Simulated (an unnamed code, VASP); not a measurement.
# One calculation of Zr3H, two programs

File INCAR:

```
PREC     = Accurate       # precision mode
ENCUT    = 600            # plane-wave cutoff, eV
EDIFF    = 1E-7           # SCF threshold, eV
ISMEAR   = 0              # smearing method
SIGMA    = 0.1            # smearing width, eV
LREAL    = False          # projectors in reciprocal space
LASPH    = True           # aspherical terms in the spheres
NELM     = 80             # most SCF steps
ALGO     = Normal         # electronic algorithm
ISIF     = 3              # what is computed and relaxed
LWAVE    = False          # write WAVECAR
LCHARG   = False          # write CHGCAR
GGA      = PE             # functional
IBRION   = 2              # ionic algorithm
NSW      = 90             # ionic steps
EDIFFG   = -0.04          # ionic threshold
```

File KPOINTS:

```
Automatic mesh
0
Gamma
  4 4 4
```

File POSCAR:

```
Zr3H
1.0
    4.0209606000      0.0000000000      0.0000000000
    0.0000000000      4.0209606000      0.0000000000
    0.0000000000      0.0000000000      4.0209606000
Zr H
3 1
Direct
    0.5000000000      0.5000000000      0.0000000000
    0.5000000000      0.0000000000      0.5000000000
    0.0000000000      0.5000000000      0.5000000000
    0.0000000000      0.0000000000      0.0000000000
```

Input for the unnamed code:

```yaml
crystal:
  lattice:
    - [4.0209606, 0.0, 0.0]
    - [0.0, 4.0209606, 0.0]
    - [0.0, 0.0, 4.0209606]
  atoms:
    - { symbol: Zr, position: [0.5, 0.5, 0.0] }
    - { symbol: Zr, position: [0.5, 0.0, 0.5] }
    - { symbol: Zr, position: [0.0, 0.5, 0.5] }
    - { symbol: H, position: [0.0, 0.0, 0.0] }
basis:
  ecutwfc: 420
kpoints:
  mp_grid: { grid: [4, 4, 4] }
hamiltonian:
  xc: pbe
scf:
  occupations: { method: gaussian, width: 0.1 }
  lower_state_search: "off"
output:
  forces: true
  stress: true
  eigenvalues: true
relax:
  adjacent_minimum: "off"
  f_tol: 0.04
  max_steps: 70
  cell: { stress_tol: 0.4 }
```

Change from the starting cell: species swapped into the Mg3Sn type (Pm-3m, No. 221).

Alike in both runs: task relaxation of cell and atoms; functional PBE; k mesh 4 × 4 × 4; occupations gaussian, width 0.1 eV; no spin polarisation.

|  | VASP | unnamed code |
| --- | --- | --- |
| version | VASP 6.6.1 | unnamed code |
| potentials or method | VASP PAW PBE potentials, release 64 (Zr_sv, H) | scalar-relativistic, plane waves, PAW |
| plane-wave cutoff (eV) | 600 | 420 |
| valence electrons in the cell | 37 | 37 |

The unnamed code gave:

* gap on the k mesh at the Fermi level, each at its own relaxed structure (eV): none
* relaxed volume (Å³/atom): 19.16
* relaxed cell length with the largest relative difference (Å): 4.248
* energy change over the relaxation (meV/atom): -135

Question: Estimate VASP's values.

Answer: gap on the k mesh at the Fermi level, each at its own relaxed structure (eV): none; relaxed volume (Å³/atom): 19.23; relaxed cell length with the largest relative difference (Å): 4.253; energy change over the relaxation (meV/atom): -136.

A gap of «none» marks a metal or a gap that the smearing closes.

Caveats: the k mesh is coarse (spacing up to 0.39 Å⁻¹), so the values aren't converged; the volume moved by over 15 % (VASP).

Run times:

|  | unnamed code | VASP |
| --- | --- | --- |
| wall time | 9.9 s | not given |
| run on | 1 thread | 1 core |
| processor | Intel Xeon at 2.5 GHz (Skylake/Cascade Lake) | Intel Xeon Platinum 8375C (Ice Lake) |
| launch command | `dft run input.yaml --threads 1 --pin off --max-ram 2560MiB --backend cpu --events-out ev --progress --plain --runs-dir out` | `mpirun -np 1 vasp_std > vasp.out` |

Each time is that of a single run on a host shared with other jobs, which can slow it. The unnamed code's time covers its whole relaxation, of 4 steps. The unnamed code was a development build. These times show the scale of the cost.
